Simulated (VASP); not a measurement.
A run of VASP 6.6.1 is set up as follows.

Contents of POSCAR:

```
LiH
1.0
    9.0000000000      0.0000000000      0.0000000000
    0.0000000000      9.0000000000      0.0000000000
    0.0000000000      0.0000000000     11.0000000000
Li H
1 1
Direct
    0.5014444400      0.5023333300      0.4305590900
    0.5014444400      0.5023333300      0.5756227300
```

Contents of INCAR.step1:

```
PREC     = Accurate       # precision mode
ENCUT    = 900            # plane-wave cutoff, eV
EDIFF    = 1E-5           # SCF threshold, eV
ISMEAR   = 0              # smearing method
SIGMA    = 0.01           # smearing width, eV
LREAL    = F              # projectors in reciprocal space
LASPH    = T              # aspherical terms in the spheres
NELM     = 100            # most SCF steps
ALGO     = Normal         # electronic algorithm
ISIF     = 2              # what is computed and relaxed
LWAVE    = T              # write WAVECAR
LCHARG   = F              # write CHGCAR
GGA      = PE             # functional
```

INCAR.step2

```
PREC     = Accurate       # precision mode
ENCUT    = 900            # plane-wave cutoff, eV
EDIFF    = 1E-6           # SCF threshold, eV
ISMEAR   = 0              # smearing method
SIGMA    = 0.01           # smearing width, eV
LREAL    = F              # projectors in reciprocal space
LASPH    = T              # aspherical terms in the spheres
NELM     = 100            # most SCF steps
ALGO     = Normal         # electronic algorithm
ISIF     = 2              # what is computed and relaxed
LWAVE    = F              # write WAVECAR
LCHARG   = F              # write CHGCAR
GGA      = PE             # functional
LHFCALC  = T              # exact exchange
AEXX     = 0.25           # exact-exchange fraction
PRECFOCK = Fast         
HFRCUT   = -1           
IVDW     = 2              # dispersion correction
ISTART   = 1
```

File KPOINTS:

```
Automatic mesh
0
Gamma
  1 1 1
```

Potentials or basis: VASP PAW PBE potentials, release 64 (Li_sv, H_h).

Command:

```console
$ cat potpaw_PBE.64/Li_sv/POTCAR potpaw_PBE.64/H_h/POTCAR > POTCAR
$ cp INCAR.step1 INCAR
$ mpirun -np 1 vasp_gam > vasp.out
$ cp INCAR.step2 INCAR
$ mpirun -np 1 vasp_gam > vasp.out
```

Q: Predict the largest force.

A: 0.052 eV/Å.

Q: Estimate the Hirshfeld charges.

A: Li +0.42; H -0.42 e.

Q: Predict the gap between the frontier levels.

A: 4.34 eV.

Forces in eV/Å, atoms in the order of the input:
```
Li   0.000  0.000 -0.052
H    0.000  0.000  0.052
```

Caveat: the PAW data sets were made with another functional, which shifts forces and pressure a little.

Cost: the VASP run behind this (2 atoms in its input) took 5.8 min of wall time on one MPI rank of Intel Xeon Platinum 8259CL (Skylake/Cascade Lake). The host was shared, so the time is rough.
